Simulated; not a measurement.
YB₂, a known structure type with other elements, at an estimated volume

```
CELL_PARAMETERS angstrom
3.34703 0.00000 0.00000
-1.67352 2.89861 0.00000
0.00000 0.00000 3.94865
ATOMIC_POSITIONS crystal
B 0.33330 0.66670 0.50000
B 0.66660 0.33330 0.50000
Y 0.00000 0.00000 0.00000
```

The numbers come from plane-wave PAW DFT: PBE, no spin polarisation, 420 eV, 12×12×9 Γ-centred k points, fermi-dirac occupations (width 0.1 eV). Nothing was relaxed.

- Forces: The forces vanish by the symmetry of the sites.
- Formation energy: -0.56 eV an atom against the elements' usual phases (free molecules for gases, crystals otherwise, with no correction for O₂ or N₂), so it is bound against them; other compounds may still compete. Relaxing would lower it.
- Stress: The pressure is -8.0 GPa (compression positive), so with the atoms held at these fractions the cell would first shrink. The principal stresses -9.0, -7.5, -7.5 GPa differ, so its shape would change too.
- Charges: Bader charges in e: Y +1.57, B -0.79. In the mean Y gives up most and B takes most.
- Electronic structure: It is a metal, with about 1 states/eV a cell as the mean within 0.25 eV of the Fermi level, mostly Y d (63 %) and B p (33 %).

Origin: a known structure type with other elements, at an estimated volume, so it need not be a known compound.

Time and hardware: the run behind this (3 atoms in its input) took 19 s on one thread (processor not recorded). The program was a development build.
